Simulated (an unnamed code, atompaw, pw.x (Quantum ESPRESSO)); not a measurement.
**Te (Z = 52) (sc): variants of one PAW (atompaw) potential in the solid**

```
Element                 : tellurium
Generator               : atompaw 4.2.0.5
Type                    : PAW
Functional              : PBE
Relativity              : scalar-relativistic
Frozen core             : [Kr]
Valence charge          : 16
Reference configuration : 4d10 5s2 5p4
Partial waves           : 5s (bound); 5s channel at -0.2 Ry; 5p (bound); 5p channel at 3.25 Ry; 4d (bound); 4d channel at 0.85 Ry; 4f channel at 0.15 Ry; 4f channel at 2.55 Ry
Local potential         : troulliermartins scheme with l = 4 at 1 Ry, radius 2.55 bohr
Core correction         : smooth core density matched at 2.45 bohr
Augmentation charge     : besselshape compensation charge, radius 2.05 bohr; PAW radius 2.70 bohr; waves and projectors: bloechl
```

Crystal test: sc Te in pw.x 7.5, no spin, 10³ k-points, Fermi–Dirac smearing 0.01 Ry, cutoffs set for each file from its atomic test. The reference is all-electron LAPW (unnamed code) with the same functional, mesh and smearing; V0 and B0 come from Birch–Murnaghan fits to the pressures at five volumes. Errors are pseudo minus all-electron; Δ is the rms difference of the E(V) curves that follow from these fits, minima aligned, over ±6 % about the mean V0. Mesh and smearing are coarse, so the numbers serve the comparison and aren't converged zero-temperature values; the lattice is a test structure that the element need not adopt.

All-electron: a0 = 3.203 Å (V0 = 32.86 Å³/atom), B0 = 49.4 GPa.

2 further variants are left out: they gave no file fit for a test, a broken result, the same result as the base, or pressures whose basis-set error rivals the error shown.

```tsv
change	cutoffs (Ry)	pw.x	a0 (Å)	a0 error (%)	B0 error (%)	Δ (meV/atom)	mean pressure error (GPa)
base	50/500	converged	3.206	+0.09	-0.2	0.9	+0.12
waves 5s (bound): rc 1.90 bohr; 5s channel at -0.2 Ry: rc 1.90 bohr; 5p (bound): rc 2.70 bohr; 5p channel at 3.25 Ry: rc 2.70 bohr; 4d (bound): rc 1.40 bohr; 4d channel at 0.85 Ry: rc 1.40 bohr; 4f channel at 0.15 Ry: rc 2.70 bohr; 4f channel at 2.55 Ry: rc 2.10 bohr; augmentation besselshape compensation charge, radius 2.05 bohr; PAW radius 2.70 bohr; waves and projectors: custom rrkj gramschmidtortho	170/900	converged	3.200	-0.09	+0.5	1.0	-0.14
local potential troulliermartins scheme with l = 4 at 1 Ry, radius 2.00 bohr	60/600	failed: no self-consistency to 1e-9 Ry within 70 iterations	–	–	–	–	–
```

Give the row for: augmentation besselshape compensation charge, radius 2.20 bohr; PAW radius 2.70 bohr; waves and projectors: bloechl.

pw.x: converged; mean pressure error (GPa): +0.12; a0 (Å): 3.205; a0 error (%): +0.08; B0 error (%): +0.0; Δ (meV/atom): 0.9.

Time and hardware: 4 of the runs behind this (atompaw) needed 4.1 to 4.4 s of wall time each, on one thread of Intel Xeon Platinum 8488C. Launch command: `atompaw < Te.input > Te.log`. The hosts were shared with other jobs, which can slow a run.
